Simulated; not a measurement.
All numbers below come from DFT PBE, scalar-relativistic, plane waves, PAW. Settings: cutoff 420 eV, Γ-centred meshes spaced at most about 0.3 Å⁻¹, and about 0.25 Å⁻¹ or finer for metals (2π included), Gaussian smearing. Collinear spin in cells that started with moments and kept them past the coarse steps, no spin elsewhere.

Temperature and zero-point effects are left out.

Two relaxed structures of LaGdO2:

A. (site moments Gd 6.8 μB)

```cif
data_structure
_symmetry_space_group_name_H-M 'I4/mmm'
_symmetry_Int_Tables_number 139
_cell_length_a 4.7862
_cell_length_b 4.7862
_cell_length_c 8.3403
_cell_angle_alpha 90.000
_cell_angle_beta 90.000
_cell_angle_gamma 90.000
_cell_volume 191.06
loop_
_atom_site_label
_atom_site_type_symbol
_atom_site_symmetry_multiplicity
_atom_site_Wyckoff_symbol
_atom_site_fract_x
_atom_site_fract_y
_atom_site_fract_z
_atom_site_occupancy
La1 La 2 a 0.00000 0.00000 0.00000 1
Gd1 Gd 2 b 0.50000 0.50000 0.00000 1
O1 O 4 c 0.00000 0.50000 0.00000 1
```

B. (site moments Gd 6.9 μB)

```cif
data_structure
_symmetry_space_group_name_H-M 'Pmmm'
_symmetry_Int_Tables_number 47
_cell_length_a 3.0959
_cell_length_b 3.2525
_cell_length_c 6.5240
_cell_angle_alpha 90.000
_cell_angle_beta 90.000
_cell_angle_gamma 90.000
_cell_volume 65.69
loop_
_atom_site_label
_atom_site_type_symbol
_atom_site_symmetry_multiplicity
_atom_site_Wyckoff_symbol
_atom_site_fract_x
_atom_site_fract_y
_atom_site_fract_z
_atom_site_occupancy
La1 La 1 c 0.00000 0.00000 0.50000 1
Gd1 Gd 1 e 0.00000 0.50000 0.00000 1
O1 O 2 s 0.50000 0.00000 0.80433 1
```

Question: Which form is favoured at zero pressure, and by what margin per atom?

Answer: A is lower, by 88 meV/atom. A has space group I4/mmm (No. 139), 23.9 Å³/atom and no gap on its mesh; B has space group Pmmm (No. 47), 16.4 Å³/atom and no gap. Counting O atoms around Gd and La (those within 1.25 times the shortest such distance or 1.15 times the sum of covalent radii), A has La 4, Gd 4 and B has La 4, Gd 8. The lower one is the more open, so pressure narrows the difference. Both come from invented guesses. A third cell relaxed alike, in P4/mmm, lies 0.32 eV/atom below the lower of the two.

In such compounds of Gd a zero gap at this level may well be an artefact, since no Hubbard U is applied. Another magnetic order may lie lower. Cells relaxed within their symmetry can be saddle points.

Cost: 3 of the runs behind this (PBE cell relaxation; inputs of 4 atoms) needed 68 s to 8.1 min of wall time each, on one thread of Intel Xeon 6975P-C (Granite Rapids). Launch command: `dft run input.yaml --threads 1 --pin off --max-ram 2560MiB --backend cpu --events-out ev --progress --plain --runs-dir out`. The hosts were shared, so the times are rough. The program was a development build.
